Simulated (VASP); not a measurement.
# Pb: nudged elastic band

Pb, defect, 15 atoms in the cell. PBE, nudged elastic band; PAW potentials Pb_d (PBE set).

Path: a Pb atom hops into a neighbouring Pb vacancy; Moving images: 3.

## Input

INCAR.step1:
```
SYSTEM = Pb
ALGO = Normal
EDIFF = 1E-6
EDIFFG = -0.02
ENCUT = 250
IBRION = 2
ISIF = 2
ISMEAR = 1
KPAR = 6
LASPH = .True.
LCHARG = .False.
LREAL = .False.
LWAVE = .False.
NELM = 100
NSW = 100
POTIM = 0.5
PREC = Normal
SIGMA = 0.1
```

INCAR.step3:
```
SYSTEM = Pb
ALGO = Normal
EDIFF = 1E-6
EDIFFG = -0.05
ENCUT = 250
IBRION = 1
IMAGES = 3
ISMEAR = 1
KPAR = 2
LASPH = .True.
LCHARG = .False.
LREAL = .False.
LWAVE = .False.
NELM = 100
NSW = 100
POTIM = 0.3
PREC = Normal
SIGMA = 0.1
SPRING = -5
```

KPOINTS:
```
k-points
0
Gamma
  3 3 3
```

00/POSCAR:
```
Pb
1.0
    0.0000000000      6.8780001110      6.8780001110
    6.8780001110      0.0000000000      6.8780001110
    6.8780001110      6.8780001110      0.0000000000
Pb
15
Direct
    0.0992703516      0.0992703516      0.6507296484
    0.0992703516      0.6507296484      0.0992703516
    0.0992703516      0.6507296484      0.6507296484
    0.6507296484      0.0992703516      0.0992703516
    0.6507296484      0.0992703516      0.6507296484
    0.6507296484      0.6507296484      0.0992703516
    0.6250000000      0.6250000000      0.6250000000
    0.0289939931      0.0289939931      0.0289939931
    0.0289939931      0.0289939931      0.4130180206
    0.0289939931      0.4130180206      0.0289939931
    0.0342553192      0.4885815603      0.4885815603
    0.4130180206      0.0289939931      0.0289939931
    0.4885815603      0.0342553192      0.4885815603
    0.4885815603      0.4885815603      0.0342553192
    0.4885815603      0.4885815603      0.4885815603
```

01/POSCAR:
```
Pb
1.0
    0.0000000000      6.8780001110      6.8780001110
    6.8780001110      0.0000000000      6.8780001110
    6.8780001110      6.8780001110      0.0000000000
Pb
15
Direct
    0.0963708965      0.0963708965      0.6639595047
    0.0963708965      0.6639595047      0.0963708965
    0.0950545041      0.6450688784      0.6450688784
    0.6639595047      0.0963708965      0.0963708965
    0.6450688784      0.0950545041      0.6450688784
    0.6450688784      0.6450688784      0.0950545041
    0.6257716421      0.6257716421      0.6257716421
    0.0436636276      0.0436636276      0.0436636276
    0.0260943343      0.0260943343      0.4262480093
    0.0260943343      0.4262480093      0.0260943343
    0.0300403288      0.4829206641      0.4829206641
    0.4262480093      0.0260943343      0.0260943343
    0.4829206641      0.0300403288      0.4829206641
    0.4829206641      0.4829206641      0.0300403288
    0.4893528369      0.4893528369      0.4893528369
```

02/POSCAR:
```
Pb
1.0
    0.0000000000      6.8780001110      6.8780001110
    6.8780001110      0.0000000000      6.8780001110
    6.8780001110      6.8780001110      0.0000000000
Pb
15
Direct
    0.0934714413      0.0934714413      0.6771893611
    0.0934714413      0.6771893611      0.0934714413
    0.0908386565      0.6394081084      0.6394081084
    0.6771893611      0.0934714413      0.0934714413
    0.6394081084      0.0908386565      0.6394081084
    0.6394081084      0.6394081084      0.0908386565
    0.6265432842      0.6265432842      0.6265432842
    0.0583332621      0.0583332621      0.0583332621
    0.0231946755      0.0231946755      0.4394779981
    0.0231946755      0.4394779981      0.0231946755
    0.0258253385      0.4772597679      0.4772597679
    0.4394779981      0.0231946755      0.0231946755
    0.4772597679      0.0258253385      0.4772597679
    0.4772597679      0.4772597679      0.0258253385
    0.4901241135      0.4901241135      0.4901241135
```

03/POSCAR:
```
Pb
1.0
    0.0000000000      6.8780001110      6.8780001110
    6.8780001110      0.0000000000      6.8780001110
    6.8780001110      6.8780001110      0.0000000000
Pb
15
Direct
    0.0905719861      0.0905719861      0.6904192174
    0.0905719861      0.6904192174      0.0905719861
    0.0866228090      0.6337473384      0.6337473384
    0.6904192174      0.0905719861      0.0905719861
    0.6337473384      0.0866228090      0.6337473384
    0.6337473384      0.6337473384      0.0866228090
    0.6273149263      0.6273149263      0.6273149263
    0.0730028965      0.0730028965      0.0730028965
    0.0202950166      0.0202950166      0.4527079868
    0.0202950166      0.4527079868      0.0202950166
    0.0216103481      0.4715988717      0.4715988717
    0.4527079868      0.0202950166      0.0202950166
    0.4715988717      0.0216103481      0.4715988717
    0.4715988717      0.4715988717      0.0216103481
    0.4908953901      0.4908953901      0.4908953901
```

04/POSCAR:
```
Pb
1.0
    0.0000000000      6.8780001110      6.8780001110
    6.8780001110      0.0000000000      6.8780001110
    6.8780001110      6.8780001110      0.0000000000
Pb
15
Direct
    0.0876725310      0.0876725310      0.7036490737
    0.0876725310      0.7036490737      0.0876725310
    0.0824069615      0.6280865684      0.6280865684
    0.7036490737      0.0876725310      0.0876725310
    0.6280865684      0.0824069615      0.6280865684
    0.6280865684      0.6280865684      0.0824069615
    0.6280865684      0.6280865684      0.6280865684
    0.0876725310      0.0876725310      0.0876725310
    0.0173953578      0.0173953578      0.4659379755
    0.0173953578      0.4659379755      0.0173953578
    0.0173953578      0.4659379755      0.4659379755
    0.4659379755      0.0173953578      0.0173953578
    0.4659379755      0.0173953578      0.4659379755
    0.4659379755      0.4659379755      0.0173953578
    0.4916666667      0.4916666667      0.4916666667
```

POSCAR.step1:
```
Pb
1.0
    0.0000000000      6.8780001110      6.8780001110
    6.8780001110      0.0000000000      6.8780001110
    6.8780001110      6.8780001110      0.0000000000
Pb
15
Direct
    0.1250000000      0.1250000000      0.6250000000
    0.1250000000      0.6250000000      0.1250000000
    0.1250000000      0.6250000000      0.6250000000
    0.6250000000      0.1250000000      0.1250000000
    0.6250000000      0.1250000000      0.6250000000
    0.6250000000      0.6250000000      0.1250000000
    0.6250000000      0.6250000000      0.6250000000
    0.0000000000      0.0000000000      0.0000000000
    0.0000000000      0.0000000000      0.5000000000
    0.0000000000      0.5000000000      0.0000000000
    0.0000000000      0.5000000000      0.5000000000
    0.5000000000      0.0000000000      0.0000000000
    0.5000000000      0.0000000000      0.5000000000
    0.5000000000      0.5000000000      0.0000000000
    0.5000000000      0.5000000000      0.5000000000
```

POSCAR.step2:
```
Pb
1.0
    0.0000000000      6.8780001110      6.8780001110
    6.8780001110      0.0000000000      6.8780001110
    6.8780001110      6.8780001110      0.0000000000
Pb
15
Direct
    0.1250000000      0.1250000000      0.6250000000
    0.1250000000      0.6250000000      0.1250000000
    0.1250000000      0.6250000000      0.6250000000
    0.6250000000      0.1250000000      0.1250000000
    0.6250000000      0.1250000000      0.6250000000
    0.6250000000      0.6250000000      0.1250000000
    0.6250000000      0.6250000000      0.6250000000
    0.1250000000      0.1250000000      0.1250000000
    0.0000000000      0.0000000000      0.5000000000
    0.0000000000      0.5000000000      0.0000000000
    0.0000000000      0.5000000000      0.5000000000
    0.5000000000      0.0000000000      0.0000000000
    0.5000000000      0.0000000000      0.5000000000
    0.5000000000      0.5000000000      0.0000000000
    0.5000000000      0.5000000000      0.5000000000
```

Commands (each step's output is kept before the next begins):
```
cat potpaw_PBE.64/Pb_d/POTCAR > POTCAR
cp INCAR.step1 INCAR
cp POSCAR.step1 POSCAR
mpirun -np 6 vasp_std > vasp.out
cp POSCAR.step2 POSCAR
mpirun -np 6 vasp_std > vasp.out
# 00 and 04 hold the relaxed ends, the second shifted as a whole so that the mean position stays; the images between are interpolated (pair-distance (IDPP))
cp INCAR.step3 INCAR
mpirun -np 6 vasp_std > vasp.out
```

## Result

- Barrier (eV): 0.079
- Barrier of the reverse step (eV): 0.079
- Energy of the second end over the first (eV): 0.000
- Top of the path (share of its length): 0.50
- Length of the path (Å): 2.17
- Steps of the band: 5
- Ionic steps, all stages: 53
- Electronic steps, all stages: 574

Energy along the relaxed band:

| Image | Distance along the path (Å) | Energy above the first end (eV) | Slope along the path (eV/Å) | Largest force across the path (eV/Å) |
|---|---|---|---|---|
| 0 | 0.000 | 0.000 | relaxed end |  |
| 1 | 0.541 | 0.026 | 0.092 | 0.024 |
| 2 | 1.083 | 0.079 | -0.000 | 0.013 |
| 3 | 1.624 | 0.027 | -0.094 | 0.025 |
| 4 | 2.165 | -0.000 | relaxed end |  |

The cell is Pb (16 atoms) with one Pb atom missing.

The host is diamond-type Pb, which isn't the element's stable structure.

The two ends have the same energy within 0.01 eV.

Limits: the cell holds 15 atoms, so the vacancy or interstitial meets its own images and the barrier isn't that of a lone defect; the middle image stays on the straight, symmetric line between the sites; a way around it wasn't tried.

VASP 6.6.1 took 1314 s on 6 cores (Intel Xeon Platinum 8488C (Sapphire Rapids)), a shared host.
